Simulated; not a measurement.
**YbCuAs2 with scf.mixing.preconditioner, scf.convergence.dr2_threshold changed**

All numbers are calculated (PBE, no spin polarisation, no spin-orbit coupling; PAW set soft_2, 420 eV, k-mesh 8×8×4), not measured. These are the settings of the reference run.

Cell:

```xyz
8
Lattice="3.9435 0.0000 0.0000 0.0000 3.9435 0.0000 0.0000 0.0000 9.6776" Properties=species:S:1:pos:R:3 pbc="T T T"
Yb    1.9717    0.0000    2.3081
Yb    0.0000    1.9717    7.3695
Cu    0.0000    0.0000    4.8388
Cu    1.9717    1.9717    4.8388
As    0.0000    0.0000    0.0000
As    1.9717    1.9717    0.0000
As    1.9717    0.0000    6.3570
As    0.0000    1.9717    3.3206
```

The reference run of this cell is solved again as a single point with these keys changed:

| key | reference run | changed run |
| --- | --- | --- |
| scf.mixing.preconditioner | not typed | local_kerker |
| scf.convergence.dr2_threshold | not typed | 1e-09 |

Q: How far do the results move?

A: 

```
                                    quantity  reference run  changed run
energy, changed less reference (meV an atom)              0          0.0
                              pressure (GPa)            0.0          0.0
                        largest force (eV/Å)           0.00         0.00
                        gap on the mesh (eV)           0.00         0.00
```

It took 15 iterations from the trained starting density.

Caveats: the reference run: 4f shell without a U, which puts 4f levels too near the Fermi level; a single point, atoms not relaxed again.

Of two timed runs behind this (inputs of 8 atoms), the shorter took 9.4 s of wall time and the longer 30 s, on 8 threads of Arm Neoverse V1. Among them: PBE cell relaxation, 30 s. Launch command: `dft run input.yaml --threads 8 --pin off --max-ram 14336MiB --backend cpu --events-out ev --progress --plain --runs-dir out`. The hosts were shared with other jobs. The program was a development build.
